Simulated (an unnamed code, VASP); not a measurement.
# Two plane-wave programs on AlHO2

```
CELL_PARAMETERS angstrom
9.42530 0.00000 0.00000
0.00000 2.84520 0.00000
0.00000 0.00000 4.40070
ATOMIC_POSITIONS crystal
Al 0.85700 0.75000 0.05042
Al 0.14300 0.25000 0.94958
Al 0.64300 0.25000 0.55042
Al 0.35700 0.75000 0.44958
H 0.09257 0.75000 0.41259
H 0.90743 0.25000 0.58741
H 0.40743 0.25000 0.91259
H 0.59257 0.75000 0.08741
O 0.19647 0.75000 0.70105
O 0.80353 0.25000 0.29895
O 0.30353 0.25000 0.20105
O 0.69647 0.75000 0.79895
O 0.05524 0.75000 0.19637
O 0.94476 0.25000 0.80363
O 0.44476 0.25000 0.69637
O 0.55524 0.75000 0.30363
```

Alike in both runs: task electric field gradients; functional r2SCAN; k mesh 3 × 8 × 5; occupations fermi-dirac, width 0.02 eV; no spin polarisation.

```csv
,VASP,unnamed code
version,VASP 6.6.1,unnamed code
potentials or method,"VASP PAW PBE potentials, release 64 (Al, H, O)","plane-wave PAW, scalar-relativistic"
plane-wave cutoff (eV),520,500
valence electrons in the cell,64,64
```

|  | VASP | unnamed code | unnamed code less VASP |
| --- | --- | --- | --- |
| gap on the k mesh at the Fermi level (eV) | 6.68 | 6.67 | -0.010 |
| pressure (GPa) | -3.0 | -2.5 | +0.47 |
| largest component of the traceless stress (GPa) | 1.39 | 1.74 | +0.354 |
| rms of the force components (eV/Å) | 0.096 | 0.128 | +0.0314 |
| Vzz of the field gradient on the site that differs most (V/Å²) | -7.5 | 7.2 | +14.64 |

Atom by atom the forces differ by 0.040 eV/Å (rms over components). With one functional, cell and mesh, what is left measures potentials, basis and numerics.

Caveats: the PAW data sets were made with another functional, which shifts forces and pressure a little (VASP); an odd mesh through Γ misses points on the zone boundary, where band edges often lie. r2SCAN opens gaps a little over a GGA but as a rule still falls short of measured ones.

How long it took:

|  | VASP | unnamed code |
| --- | --- | --- |
| wall time | not given | 35 s |
| run on | 1 core | 1 thread |
| processor | Intel Xeon 6975P-C (Granite Rapids) | Arm Neoverse V2 |
| launch command | `mpirun -np 1 vasp_std > vasp.out` | `dft run input.yaml --threads 1 --pin off --max-ram 2560MiB --backend cpu --events-out ev --progress --plain --runs-dir out` |

Each run was timed once on a shared host, so it is rough. A run may also have computed things that aren't shown. The unnamed code was a development build.
